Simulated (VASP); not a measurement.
# InAs in VASP 6.6.1, single-point calculation

INCAR

```
LREAL = Auto
NBANDS = 16
ISIF = 2
NELM = 120
ISMEAR = -1
LCHARG = .FALSE.
NSW = 0
SIGMA = 0.02
ENCUT = 400
IBRION = -1
PREC = Accurate
GGA = PE
EDIFF = 1E-7
LASPH = .TRUE.
LWAVE = .FALSE.
```

KPOINTS

```
KPOINTS created by Atomic Simulation Environment
0
Gamma
8 8 8
0 0 0
```

POSCAR

```
In As
 1.0000000000000000
    -0.0757538446000000    2.9788366632000001    2.9788366632000001
     2.9788366632000001   -0.0757538446000000    2.9788366632000001
     2.9788366632000001    2.9788366632000001   -0.0757538446000000
 In  As
   1   1
Cartesian
 -0.0138966410838636 -0.0138966410838636 -0.0138966410838636
  1.4843765115338641  1.4843765115338641  1.4843765115338639
```

The recommended PBE PAW datasets give the neutral cell 18 valence electrons.

Command

```
mpirun -np 1 vasp_std
```

Q: Predict the outcome of this run.

A: It converged. Results: gap between bands v and c on the k mesh 0.23 eV; least direct gap on the k mesh 0.26 eV; pressure 4.4 GPa; largest force 0.02 eV/Å. Band v is the last that the valence electrons fill when counted band by band, and c is the next.

OSZICAR

```
N       E                     dE             d eps       ncg     rms          rms(c)
DAV:   1     0.104927099001E+03    0.10493E+03   -0.71822E+03  2088   0.102E+03
DAV:   2    -0.101109446139E+01   -0.10594E+03   -0.10174E+03  2296   0.265E+02
DAV:   3    -0.776051153241E+01   -0.67494E+01   -0.67224E+01  2688   0.703E+01
DAV:   4    -0.792150271482E+01   -0.16099E+00   -0.16096E+00  2592   0.121E+01
DAV:   5    -0.792882214745E+01   -0.73194E-02   -0.73193E-02  3008   0.213E+00    0.461E+00
DAV:   6    -0.767260479190E+01    0.25622E+00   -0.37863E-01  3248   0.104E+01    0.256E+00
DAV:   7    -0.764644675020E+01    0.26158E-01   -0.11898E-01  2920   0.307E+00    0.732E-01
DAV:   8    -0.764746818621E+01   -0.10214E-02   -0.13921E-02  2632   0.133E+00    0.203E-01
DAV:   9    -0.764805245489E+01   -0.58427E-03   -0.98120E-04  2584   0.259E-01    0.117E-01
DAV:  10    -0.764822029095E+01   -0.16784E-03   -0.20631E-04  2584   0.209E-01    0.624E-02
DAV:  11    -0.764826848859E+01   -0.48198E-04   -0.10471E-04  2456   0.119E-01    0.346E-02
DAV:  12    -0.764826844462E+01    0.43965E-07   -0.59557E-06  2656   0.289E-02    0.517E-03
DAV:  13    -0.764826871497E+01   -0.27035E-06   -0.20505E-06  2520   0.714E-03    0.253E-03
DAV:  14    -0.764826869979E+01    0.15175E-07   -0.10174E-07  2472   0.288E-03
   1 F= -.76482687E+01 E0= -.76482647E+01  d E =-.793965E-05
```

On sound settings PBE gives a gap of 0.23 eV on its mesh and a pressure of 4.5 GPa for the intended cell.

Time and hardware: the VASP run behind this (2 atoms in its input) needed 25 s on one MPI rank of Intel Xeon 6975P-C. The host was shared with other jobs.
